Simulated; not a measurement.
Method: DFT PBE, scalar-relativistic, plane waves, PAW. Cutoff 420 eV, Γ-centred meshes of about 0.25 Å⁻¹ or finer for metals and 0.3 Å⁻¹ for insulators (2π included), Gaussian smearing. No spin polarisation.

All energies are static (0 K, no zero-point motion).

Two relaxed structures of As₃Se₂:

A.

Space group R-3m:H (No. 166). a = 3.731 Å, b = 3.731 Å, c = 28.426 Å, α = 90.00°, β = 90.00°, γ = 120.00°
```tsv
atom	site	symmetry	x	y	z
As	6c	3m	0.3333	0.6667	0.8570
As	3a	-3m	0.0000	0.0000	0.0000
Se	6c	3m	0.6667	0.3333	0.9438
```

B.

Space group P-3m1 (No. 164). a = 3.665 Å, b = 3.665 Å, c = 10.586 Å, α = 90.00°, β = 90.00°, γ = 120.00°
```tsv
atom	site	symmetry	x	y	z
As	1b	-3m.	0.0000	0.0000	0.5000
As	2d	3m.	0.6667	0.3333	0.9354
Se	2d	3m.	0.6667	0.3333	0.3501
```

Task: Which is lower in energy, and by how much?

Result: A is lower, by 11 meV/atom. A has space group R-3m (No. 166), 22.8 Å³/atom and no gap on its mesh; B has space group P-3m1 (No. 164), 24.6 Å³/atom and no gap. Counting Se atoms around As (those within 1.25 times the shortest such distance or 1.15 times the sum of covalent radii; a plus sign parts nearer from farther groups; the shortest distance is added where it is long for a bond; a slash parts the counts of unlike sites), A has As 3 from 3.3 Å/6 and B has As 3+1 from 3.7 Å/6. A and B both hold As–As nets. The denser one is the lower, and pressure would at first widen the difference. In A, As on a site of symmetry 3m has 3 As at 2.54 Å; around As on a site of symmetry -3m lie 6 Se at 2.68 Å; Se is surrounded by 3 As at 2.68 Å. In B, around As on a site of symmetry -3m lie 6 Se at 2.64 Å; As on a site of symmetry 3m has 3 As at 2.52 Å; Se has 3 As at 2.64 Å. Both come from trial cells of a structure search, whose lowest cell (C2/m, 37.0 Å³/atom) lies 30 meV/atom below the lower of the two.

The k mesh leaves some 4 meV/atom of noise in the energy of each metallic cell. No dispersion correction is applied, so the spacing and binding between layers, chains or molecules are poorly described (P-3m1), and this can change margins and order among such cells. In R-3m, P-3m1 an odd number of electrons in the primitive cell allows no gap without spin; a larger cell or a magnetic state could open one. Cells relaxed within their symmetry can be saddle points. Some structure types and database cells were kept out of the candidates from the start, so a known form may be missing.

Both structures stack buckled As–As nets with AsSe₂ slabs, and they differ mainly in how closely these layers approach. In A the shortest As–Se contact between layers is 3.3 Å, against 3.7 Å in B, while the bonds within the layers are slightly longer. This pattern suggests weak secondary bonding, with Se lone pairs donating into As–As antibonding states. Such bonding may account for A's small advantage, but the missing dispersion also bears on this balance.

Neither arrangement suits arsenic well. If the nets are counted as neutral, As in the slabs is formally tetravalent, leaving one electron in an antibonding level of As 4s and Se 4p character. Arsenic usually avoids this state by forming three pyramidal bonds and keeping a stereochemically active lone pair, as in its known selenides. That preference probably helps explain why a more open C2/m cell lies lower still. The result therefore ranks two competing stackings but doesn't identify the ground state of As₃Se₂, and without energies for other compositions it says nothing about decomposition into arsenic and selenium-richer phases.

Cost: 3 of the runs behind this (PBE cell relaxation; inputs of 5 to 10 atoms) took 85 s to 16 min of wall time each, on 1 to 4 threads of AMD EPYC (Zen 3). Launch command of the longest: `dft run input.yaml --threads 1 --pin off --max-ram 2560MiB --backend cpu --events-out ev --progress --plain --runs-dir out`. The hosts were shared with other jobs. The program was a development build.
